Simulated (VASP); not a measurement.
# BeS: MP2 pressure from two volumes

BeS, F-43m (no. 216), 2 atoms in the cell. HF, MP2 total energies; PAW potentials S_GW, Be_GW (PBE set).

k mesh of the Hartree-Fock energy: 6 × 6 × 6; Volumes (share of the given one): 0.97, 1.03; Algorithm: Laplace-transformed MP2.

## Input

INCAR.step1:
```
ISMEAR = 0
SIGMA = 0.01
EDIFF = 1E-7
PREC = Accurate
LASPH = T
LREAL = F
LCHARG = F
ENCUT = 350
GGA = PE
LWAVE = T
ALGO = Normal
```

INCAR.step2:
```
ISMEAR = 0
SIGMA = 0.01
EDIFF = 1E-6
PREC = Accurate
LASPH = T
LREAL = F
LCHARG = F
ENCUT = 350
GGA = PE
LHFCALC = T
AEXX = 1.0
ALDAC = 0.0
AGGAC = 0.0
HFRCUT = -1
PRECFOCK = Fast
ALGO = All
LWAVE = F
KPAR = 4
```

INCAR.step3:
```
ISMEAR = 0
SIGMA = 0.01
EDIFF = 1E-6
PREC = Accurate
LASPH = T
LREAL = F
LCHARG = F
ENCUT = 350
GGA = PE
LWAVE = T
ALGO = Normal
```

INCAR.step4:
```
ISMEAR = 0
SIGMA = 0.01
EDIFF = 1E-7
PREC = Accurate
LASPH = T
LREAL = F
LCHARG = F
ENCUT = 350
GGA = PE
LHFCALC = T
AEXX = 1.0
ALDAC = 0.0
AGGAC = 0.0
HFRCUT = -1
PRECFOCK = Fast
LORBITALREAL = T
ALGO = All
LWAVE = T
```

INCAR.step5, as INCAR.step4 but for:
```
- EDIFF = 1E-7
- ALGO = All
+ EDIFF = 1E-8
+ ALGO = Exact
+ NELM = 1
+ NBANDS = 412
```

INCAR.step6, as INCAR.step5 but for:
```
- HFRCUT = -1
- ALGO = Exact
- NELM = 1
- LWAVE = T
+ ALGO = ACFDTRK
+ NOMEGA = 8
+ LMP2LT = T
+ KPAR = 2
+ LWAVE = F
```

INCAR.step11:
```
ISMEAR = 0
SIGMA = 0.01
EDIFF = 1E-8
PREC = Accurate
LASPH = T
LREAL = F
LCHARG = F
ENCUT = 350
GGA = PE
LHFCALC = T
AEXX = 1.0
ALDAC = 0.0
AGGAC = 0.0
HFRCUT = -1
PRECFOCK = Fast
LORBITALREAL = T
ALGO = Exact
NELM = 1
NBANDS = 444
LWAVE = T
```

INCAR.step12, as INCAR.step11 but for:
```
- HFRCUT = -1
- ALGO = Exact
- NELM = 1
- LWAVE = T
+ ALGO = ACFDTRK
+ NOMEGA = 8
+ LMP2LT = T
+ KPAR = 2
+ LWAVE = F
```

KPOINTS.step1:
```
Automatic mesh
0
Gamma
  6 6 6
  0 0 0
```

KPOINTS.step3:
```
Automatic mesh
0
Gamma
  2 2 2
  0 0 0
```

POSCAR.step1:
```
BeS
1.0
    0.0000000000      2.4005033757      2.4005033757
    2.4005033757      0.0000000000      2.4005033757
    2.4005033757      2.4005033757      0.0000000000
S Be
1 1
Direct
    0.7500000000      0.7500000000      0.7500000000
    0.0000000000      0.0000000000      0.0000000000
```

POSCAR.step7:
```
BeS
1.0
    0.0000000000      2.4490114626      2.4490114626
    2.4490114626      0.0000000000      2.4490114626
    2.4490114626      2.4490114626      0.0000000000
S Be
1 1
Direct
    0.7500000000      0.7500000000      0.7500000000
    0.0000000000      0.0000000000      0.0000000000
```

Commands (each step's output is kept before the next begins):
```
cat potpaw_PBE.64/S_GW/POTCAR potpaw_PBE.64/Be_GW/POTCAR > POTCAR
cp INCAR.step1 INCAR
cp KPOINTS.step1 KPOINTS
cp POSCAR.step1 POSCAR
mpirun -np 4 vasp_std > vasp.out
cp INCAR.step2 INCAR
mpirun -np 4 vasp_std > vasp.out
rm WAVECAR CHG
cp INCAR.step3 INCAR
cp KPOINTS.step3 KPOINTS
mpirun -np 4 vasp_std > vasp.out
cp INCAR.step4 INCAR
mpirun -np 4 vasp_std > vasp.out
cp INCAR.step5 INCAR
mpirun -np 4 vasp_std > vasp.out
cp INCAR.step6 INCAR
mpirun -np 4 vasp_std > vasp.out
rm WAVECAR CHG
cp INCAR.step1 INCAR
cp KPOINTS.step1 KPOINTS
cp POSCAR.step7 POSCAR
mpirun -np 4 vasp_std > vasp.out
cp INCAR.step2 INCAR
mpirun -np 4 vasp_std > vasp.out
rm WAVECAR CHG
cp INCAR.step3 INCAR
cp KPOINTS.step3 KPOINTS
mpirun -np 4 vasp_std > vasp.out
cp INCAR.step4 INCAR
mpirun -np 4 vasp_std > vasp.out
cp INCAR.step11 INCAR
mpirun -np 4 vasp_std > vasp.out
cp INCAR.step12 INCAR
mpirun -np 4 vasp_std > vasp.out
```

## Result

- MP2 pressure (GPa): 1.8
- Pressure in Hartree-Fock (GPa): 6.2
- Volumes (Å³/atom): 13.833, 14.688
- Energy, smaller less larger volume (meV/atom): 9.6
- Pressure from correlation alone (GPa): -4.4

The pressure is the energy difference between the two volumes (0.97 and 1.03 of the given one) over their difference.

VASP 6.6.1 took 424 s on 4 cores (AMD EPYC 9R45 (Zen 5)), a shared host.
